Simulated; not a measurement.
Suppose SnBr4 takes space group Pm-3m (No. 221), with Sn on 1b; Br on 3c and 1a.

Level of theory: DFT PBE, scalar-relativistic, plane waves, PAW. Cutoff 420 eV, Γ-centred mesh, Gaussian smearing, no spin polarisation.

The zero of energy is the elements' standard structures at the same level; no fitted shifts are applied. The references include grey tin and crystalline Br.

Problem. Give the relaxed lattice parameters and positions.

Solution.

Space group Pm-3m (No. 221). a = 5.554 Å, b = 5.554 Å, c = 5.554 Å, α = 90.00°, β = 90.00°, γ = 90.00°
```tsv
atom	site	symmetry	x	y	z
Sn	1b	m-3m	0.5000	0.5000	0.5000
Br	3c	4/mm.m	0.0000	0.5000	0.5000
Br	1a	m-3m	0.0000	0.0000	0.0000
```

Sn is surrounded by 6 Br at 2.78 Å; Br on a site of symmetry 4/mmm has 2 Sn at 2.78 Å and 12 Br at 3.93 Å; Br on a site of symmetry m-3m is surrounded by 12 Br at 3.93 Å (long contacts).

Problem. Where does its energy lie, and is it a metal?

Solution. The energy over the elements is −0.19 eV/atom and the gap on the 8×8×8 mesh of the 5-atom cell is 0 eV (a metal). Whether it is stable depends on the other phases of the system, which aren't compared here.

The last run used Gaussian smearing of 0.10 eV. The cell is a metal run without spin; a magnetic state may lie lower. The reference form of Br is held partly by dispersion forces, which this level lacks. Symmetry constrained the relaxation, so the result can be a saddle point.

Wall times with 5 atoms in the input, where recorded: PBE single point, 2.7 s; PBE cell relaxation (2 runs), 15 to 27 s each. They ran on one thread of Intel Xeon 6975P-C (Granite Rapids). Launch command: `dft run input.yaml --threads 1 --pin off --max-ram 2048MiB --backend cpu --events-out ev --progress --plain --runs-dir out`. This isn't a like-for-like benchmark. The hosts were shared, so the times are rough. The program was a development build.
